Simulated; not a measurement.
# TaS₂: rattling a relaxed structure

The cell was found from a structure generator's guess, not taken from experiment.

All numbers below come from DFT PBE, scalar-relativistic, plane waves, PAW. Cutoff 420 eV; k points 18×18×1 on the computed 3-atom cell (Γ-centred); Gaussian smearing, width 0.10 eV; no spin polarisation.

The cell below (3 atoms, layer group p-3m1 (No. 72)) is relaxed within its symmetry. This is a two-dimensional sheet: the third axis spans vacuum and isn't periodic.

```cif
data_structure
_symmetry_space_group_name_H-M 'P 1'
_symmetry_Int_Tables_number 1
_cell_length_a 3.3790
_cell_length_b 3.3790
_cell_length_c 29.8967
_cell_angle_alpha 90.000
_cell_angle_beta 90.000
_cell_angle_gamma 120.000
_cell_volume 295.61
loop_
_atom_site_label
_atom_site_type_symbol
_atom_site_fract_x
_atom_site_fract_y
_atom_site_fract_z
_atom_site_occupancy
Ta1 Ta 0.00000 0.00000 0.30104 1
S1 S 0.33333 0.66667 0.24978 1
S2 S 0.66667 0.33333 0.35230 1
```

For the test a repeat of it with 6 atoms (edges 6.76, 3.38 Å) was strained at random (σ = 1.5 % a component), the atoms were moved at random (σ = 0.15 Å), and all was relaxed again on a coarse 8×8×1 mesh (in the run’s order of axes) with 0.20 eV smearing, with no symmetry imposed.

These runs have no spin–orbit coupling, which can matter for Ta. An odd number of electrons in the primitive cell allows no gap without spin; a larger cell or a magnetic state could open one.

Q: What happens?

A: It returns, within 1 meV/atom of the unmoved cell on that mesh and with the same symmetry when read at 0.1 Å. So it is stable against the distortions that fit this cell and that this random move excites. Modes that don't fit the cell aren't tested.

Wall time of the runs, where recorded: PBE single point (6 atoms), 18 s; PBE cell relaxation (2 runs, 3 to 6 atoms), 15 s to 4.2 min each. They ran on one thread of Intel Xeon 6975P-C (Granite Rapids). Launch command: `dft run input.yaml --threads 1 --pin off --max-ram 3072MiB --backend cpu --events-out ev --progress --plain --runs-dir out`. This isn't a like-for-like benchmark. The hosts were shared with other jobs. The program was a development build.
